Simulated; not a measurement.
BAs:

```
B As
1.0
     2.12755    0.00000    0.00000
     0.00000    3.17406    0.00000
     0.00000    0.00000    4.95098
B As
1 1
Direct
  0.00000 0.50000 0.00000
  0.50000 0.50000 0.50000
```

The cell was built by a generator and needn't be a form met in nature.

```yaml
Program: an electronic-structure code
Task: relaxation of cell and atoms
Functional: LDA
Potentials_or_basis: built-in PAW
Cutoff: "420 eV (not typed: the program's choice for these potentials)"
k_mesh: 12 × 8 × 6
Occupations: fermi-dirac, width 0.05 eV
Spin: no spin polarisation
```

At the start: volume 16.72 Å³/atom.

Q: Where does the relaxation end?

A: It ends after 25 steps and the volume is 12.32 Å³/atom (-26.3 %); space group P4/mmm (No. 123, to 0.05 Å).

Step by step:
```tsv
step	energy change (eV)	largest force (eV/Å)	volume (Å³)
1	0.0000	0.0000	33.43
2	-0.3750	0.0000	31.39
3	-0.7012	0.0000	30.15
4	-0.9269	0.0000	28.12
5	-1.2444	0.0000	26.50
6	-1.4582	0.0000	25.13
7	-1.5328	0.0000	25.72
8	-1.6934	0.0000	24.52
9	-1.8147	0.0000	23.81
10	-1.9494	0.0000	23.84
11	-2.1177	0.0000	23.34
12	-2.1378	0.0000	23.25
13	-2.1375	0.0000	24.75
14	-2.1749	0.0000	23.86
15	-2.1751	0.0000	23.90
16	-2.1752	0.0000	23.88
17	-2.1752	0.0000	23.88
18	-2.3453	0.0000	23.88
19	-2.3744	0.0000	25.14
20	-2.3822	0.0000	24.69
21	-2.3824	0.0000	24.64
22	-2.3825	0.0000	24.63
23	-2.3832	0.0000	24.63
24	-2.3832	0.0000	24.63
25	-2.3832	0.0000	24.63
```

Final structure:
```xyz
2
Lattice="3.1009 0.0000 0.0000 0.0000 2.5505 0.0000 0.0000 0.0000 3.1148" Properties=species:S:1:pos:R:3 pbc="T T T"
B     0.0000    1.2752    0.0000
As    1.5505    1.2752    1.5574
```

Caveat: the volume moved by over 15 %; the plane-wave basis is chosen anew once the cell has moved, so the energies of steps on either side of that aren't comparable; the PAW data sets come from PBE, with cores solved anew for the run's functional, which leaves a small shift of forces and pressure.

The LDA cell relaxation behind this (2 atoms in its input) took 36 s (wall time) on 2 threads of Arm Neoverse V2, with a peak memory of 0.35 GiB. Launch command: `dft run input.yaml --threads 2 --pin off --max-ram 5632MiB --backend cpu --events-out ev --progress --plain --runs-dir out`. The host was shared, and the program was a development build.
